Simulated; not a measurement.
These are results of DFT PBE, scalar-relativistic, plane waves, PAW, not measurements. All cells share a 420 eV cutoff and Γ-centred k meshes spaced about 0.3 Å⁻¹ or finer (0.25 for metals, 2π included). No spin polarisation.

Structures of B2P3, relaxed with PBE:

#1. Space group P-3m1 (No. 164), trigonal, a = 3.216 Å, c = 14.178 Å. B on its first site has 4 P at 1.97–2.00 Å; B on its second site is surrounded by 4 P at 1.96–1.98 Å; P on its first site has 1 B at 2.00 Å and 3 P at 2.25 Å; around P on its second site lie 4 B at 1.97–1.98 Å; 1 more site not described.

#2. Space group R-3m (No. 166), trigonal, a = 3.229 Å, c = 43.404 Å. B on its first site has 4 P at 1.97–1.98 Å; B on its second site is surrounded by 4 P at 1.96–1.98 Å; P on its first site has 1 B at 1.98 Å and 3 P at 2.23 Å; around P on its second site lie 4 B at 1.97–1.98 Å; 1 more site not described.

#3. Space group P3m1 (No. 156), trigonal, a = 3.260 Å, c = 13.665 Å. B on its first site is surrounded by 4 P at 1.97–1.99 Å; B on its second site is surrounded by 4 P at 1.97–2.00 Å; around B on its third site lie 4 P at 1.97–1.99 Å; P on its first site has 1 B at 1.97 Å and 3 P at 2.22 Å; 6 more sites not described.

With PBE the energies per atom relative to #1 are: #2 +25 meV, #3 −157 meV.

Question: What do the differences become with r2SCAN (500 eV) at these PBE geometries?

Answer: The order stays #3 < #1 < #2.

| cell | group | coarse PBE screen (meV/atom, to 10) | PBE, fine mesh (meV/atom) | r2SCAN at the PBE cell (meV/atom) | r2SCAN pressure (GPa) | gap PBE (eV) | gap r2SCAN (eV) |
| --- | --- | --- | --- | --- | --- | --- | --- |
| #1 | P-3m1 | 0 | 0 | 0 | -1.1 | 0.00 | 0.00 |
| #2 | R-3m | 20 | 25 | 25 | -1.1 | 0.00 | 0.00 |
| #3 | P3m1 | -160 | -157 | -171 | -1.2 | 0.00 | 0.00 |

Energies count from #1, gaps are read on the mesh, and pressure is positive in compression.

For metals, differences of a few meV/atom aren't resolved. Weakly bound directions are ill-defined at this level, which has no dispersion term (P-3m1, R-3m, P3m1), and this can change margins and order among such cells. With atoms moved at random, #3 came back. #1 and #2 had no clear such test and can be saddle points.

Wall-clock times, where recorded: r2SCAN single point (3 runs, 10 atoms), 23 to 63 s each on one thread of Intel Xeon Platinum 8488C (Sapphire Rapids); PBE cell relaxation (3 runs, 10 atoms), 98 s to 4.3 min each on one thread of Intel Xeon Platinum 8488C (Sapphire Rapids); PBE phonon run, 6.4 min on 3 threads of Intel Xeon Platinum 8259CL (Skylake/Cascade Lake). Launch command of the longest: `dft run input.yaml --threads 3 --pin off --max-ram 7680MiB --backend cpu --events-out ev --progress --plain --runs-dir out`. The times give a sense of scale, and aren't a controlled comparison. The hosts were shared, so the times are rough. The program was a development build.
